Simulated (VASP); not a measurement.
# Ca: nudged elastic band

Ca, defect, 15 atoms in the cell. PBE, nudged elastic band; PAW potentials Ca_sv (PBE set).

Path: a Ca atom hops into a neighbouring Ca vacancy; Moving images: 3.

## Input

INCAR.step1:
```
ALGO     = Normal         # electronic algorithm
EDIFF    = 1E-6           # SCF threshold, eV
EDIFFG   = -0.02          # ionic threshold
ENCUT    = 300            # plane-wave cutoff, eV
IBRION   = 2              # ionic algorithm
ISIF     = 2              # what is computed and relaxed
ISMEAR   = 1              # smearing method
KPAR     = 6            
LASPH    = True           # aspherical terms in the spheres
LCHARG   = False          # write CHGCAR
LREAL    = False          # projectors in reciprocal space
LWAVE    = False          # write WAVECAR
NELM     = 100            # most SCF steps
NSW      = 100            # ionic steps
POTIM    = 0.5            # step
PREC     = Normal         # precision mode
SIGMA    = 0.1            # smearing width, eV
```

INCAR.step3, as INCAR.step1 but for:
```
- EDIFFG = -0.02
- IBRION = 2
- ISIF = 2
- KPAR = 6
- POTIM = 0.5
+ EDIFFG = -0.05
+ IBRION = 1
+ IMAGES = 3
+ KPAR = 2
+ POTIM = 0.3
+ SPRING = -5
```

KPOINTS:
```
k-points
0
Gamma
  3 3 3
```

00/POSCAR:
```
Ca
1.0
   -5.5884000000      5.5884000000      5.5884000000
    5.5884000000     -5.5884000000      5.5884000000
    5.5884000000      5.5884000000     -5.5884000000
Ca
15
Direct
    0.5000000000      0.5000000000      0.0000000000
    0.5000000000      0.0000000000      0.5000000000
    0.0000000000      0.5000000000      0.5000000000
    0.5000000000      0.2500000000      0.2500000000
    0.0000000000      0.7500000000      0.2500000000
    0.0000000000      0.2500000000      0.7500000000
    0.5000000000      0.7500000000      0.7500000000
    0.2500000000      0.5000000000      0.2500000000
    0.7500000000      0.0000000000      0.2500000000
    0.7500000000      0.5000000000      0.7500000000
    0.2500000000      0.0000000000      0.7500000000
    0.2500000000      0.2500000000      0.5000000000
    0.7500000000      0.7500000000      0.5000000000
    0.7500000000      0.2500000000      0.0000000000
    0.2500000000      0.7500000000      0.0000000000
```

01/POSCAR:
```
Ca
1.0
   -5.5884000000      5.5884000000      5.5884000000
    5.5884000000     -5.5884000000      5.5884000000
    5.5884000000      5.5884000000     -5.5884000000
Ca
15
Direct
    0.5083333333      0.5041666667      0.0041666667
    0.5083333333      0.0041666667      0.5041666667
    0.0083333333      0.5041666667      0.5041666667
    0.3833333333      0.1916666667      0.1916666667
    0.0083333333      0.7541666667      0.2541666667
    0.0083333333      0.2541666667      0.7541666667
    0.5083333333      0.7541666667      0.7541666667
    0.2583333333      0.5041666667      0.2541666667
    0.7583333333      0.0041666667      0.2541666667
    0.7583333333      0.5041666667      0.7541666667
    0.2583333333      0.0041666667      0.7541666667
    0.2583333333      0.2541666667      0.5041666667
    0.7583333333      0.7541666667      0.5041666667
    0.7583333333      0.2541666667      0.0041666667
    0.2583333333      0.7541666667      0.0041666667
```

02/POSCAR:
```
Ca
1.0
   -5.5884000000      5.5884000000      5.5884000000
    5.5884000000     -5.5884000000      5.5884000000
    5.5884000000      5.5884000000     -5.5884000000
Ca
15
Direct
    0.5166666667      0.5083333333      0.0083333333
    0.5166666667      0.0083333333      0.5083333333
    0.0166666667      0.5083333333      0.5083333333
    0.2666666667      0.1333333333      0.1333333333
    0.0166666667      0.7583333333      0.2583333333
    0.0166666667      0.2583333333      0.7583333333
    0.5166666667      0.7583333333      0.7583333333
    0.2666666667      0.5083333333      0.2583333333
    0.7666666667      0.0083333333      0.2583333333
    0.7666666667      0.5083333333      0.7583333333
    0.2666666667      0.0083333333      0.7583333333
    0.2666666667      0.2583333333      0.5083333333
    0.7666666667      0.7583333333      0.5083333333
    0.7666666667      0.2583333333      0.0083333333
    0.2666666667      0.7583333333      0.0083333333
```

03/POSCAR:
```
Ca
1.0
   -5.5884000000      5.5884000000      5.5884000000
    5.5884000000     -5.5884000000      5.5884000000
    5.5884000000      5.5884000000     -5.5884000000
Ca
15
Direct
    0.5250000000      0.5125000000      0.0125000000
    0.5250000000      0.0125000000      0.5125000000
    0.0250000000      0.5125000000      0.5125000000
    0.1500000000      0.0750000000      0.0750000000
    0.0250000000      0.7625000000      0.2625000000
    0.0250000000      0.2625000000      0.7625000000
    0.5250000000      0.7625000000      0.7625000000
    0.2750000000      0.5125000000      0.2625000000
    0.7750000000      0.0125000000      0.2625000000
    0.7750000000      0.5125000000      0.7625000000
    0.2750000000      0.0125000000      0.7625000000
    0.2750000000      0.2625000000      0.5125000000
    0.7750000000      0.7625000000      0.5125000000
    0.7750000000      0.2625000000      0.0125000000
    0.2750000000      0.7625000000      0.0125000000
```

04/POSCAR:
```
Ca
1.0
   -5.5884000000      5.5884000000      5.5884000000
    5.5884000000     -5.5884000000      5.5884000000
    5.5884000000      5.5884000000     -5.5884000000
Ca
15
Direct
    0.5333333333      0.5166666667      0.0166666667
    0.5333333333      0.0166666667      0.5166666667
    0.0333333333      0.5166666667      0.5166666667
    0.0333333333      0.0166666667      0.0166666667
    0.0333333333      0.7666666667      0.2666666667
    0.0333333333      0.2666666667      0.7666666667
    0.5333333333      0.7666666667      0.7666666667
    0.2833333333      0.5166666667      0.2666666667
    0.7833333333      0.0166666667      0.2666666667
    0.7833333333      0.5166666667      0.7666666667
    0.2833333333      0.0166666667      0.7666666667
    0.2833333333      0.2666666667      0.5166666667
    0.7833333333      0.7666666667      0.5166666667
    0.7833333333      0.2666666667      0.0166666667
    0.2833333333      0.7666666667      0.0166666667
```

POSCAR.step1:
```
Ca
1.0
   -5.5884000000      5.5884000000      5.5884000000
    5.5884000000     -5.5884000000      5.5884000000
    5.5884000000      5.5884000000     -5.5884000000
Ca
15
Direct
    0.5000000000      0.5000000000      0.0000000000
    0.5000000000      0.0000000000      0.5000000000
    0.0000000000      0.5000000000      0.5000000000
    0.5000000000      0.2500000000      0.2500000000
    0.0000000000      0.7500000000      0.2500000000
    0.0000000000      0.2500000000      0.7500000000
    0.5000000000      0.7500000000      0.7500000000
    0.2500000000      0.5000000000      0.2500000000
    0.7500000000      0.0000000000      0.2500000000
    0.7500000000      0.5000000000      0.7500000000
    0.2500000000      0.0000000000      0.7500000000
    0.2500000000      0.2500000000      0.5000000000
    0.7500000000      0.7500000000      0.5000000000
    0.7500000000      0.2500000000      0.0000000000
    0.2500000000      0.7500000000      0.0000000000
```

POSCAR.step2:
```
Ca
1.0
   -5.5884000000      5.5884000000      5.5884000000
    5.5884000000     -5.5884000000      5.5884000000
    5.5884000000      5.5884000000     -5.5884000000
Ca
15
Direct
    0.5000000000      0.5000000000      0.0000000000
    0.5000000000      0.0000000000      0.5000000000
    0.0000000000      0.5000000000      0.5000000000
    0.0000000000      0.0000000000      0.0000000000
    0.0000000000      0.7500000000      0.2500000000
    0.0000000000      0.2500000000      0.7500000000
    0.5000000000      0.7500000000      0.7500000000
    0.2500000000      0.5000000000      0.2500000000
    0.7500000000      0.0000000000      0.2500000000
    0.7500000000      0.5000000000      0.7500000000
    0.2500000000      0.0000000000      0.7500000000
    0.2500000000      0.2500000000      0.5000000000
    0.7500000000      0.7500000000      0.5000000000
    0.7500000000      0.2500000000      0.0000000000
    0.2500000000      0.7500000000      0.0000000000
```

Commands (each step's output is kept before the next begins):
```
cat potpaw_PBE.64/Ca_sv/POTCAR > POTCAR
cp INCAR.step1 INCAR
cp POSCAR.step1 POSCAR
mpirun -np 6 vasp_std > vasp.out
cp POSCAR.step2 POSCAR
mpirun -np 6 vasp_std > vasp.out
# 00 and 04 hold the relaxed ends; the images between are interpolated (pair-distance (IDPP))
cp INCAR.step3 INCAR
mpirun -np 6 vasp_std > vasp.out
```

## Result

- Barrier (eV): 0.413
- Barrier of the reverse step (eV): 0.413
- Energy of the second end over the first (eV): 0.000
- Top of the path (share of its length): 0.50
- Length of the path (Å): 4.95
- Steps of the band: 19
- Ionic steps, all stages: 21
- Electronic steps, all stages: 490

Energy along the relaxed band:

| Image | Distance along the path (Å) | Energy above the first end (eV) | Slope along the path (eV/Å) | Largest force across the path (eV/Å) |
|---|---|---|---|---|
| 0 | 0.000 | 0.000 | relaxed end |  |
| 1 | 1.239 | 0.180 | 0.261 | 0.031 |
| 2 | 2.477 | 0.413 | -0.000 | 0.050 |
| 3 | 3.715 | 0.180 | -0.256 | 0.033 |
| 4 | 4.954 | 0.000 | relaxed end |  |

The cell is Ca (16 atoms) with one Ca atom missing.

The two ends have the same energy within 0.01 eV.

Limits: the cell holds 15 atoms, so the vacancy or interstitial meets its own images and the barrier isn't that of a lone defect; the middle image stays on the straight, symmetric line between the sites; a way around it wasn't tried.

VASP 6.6.1 took 2308 s on 6 cores (Intel Xeon Platinum 8488C (Sapphire Rapids)), a shared host.
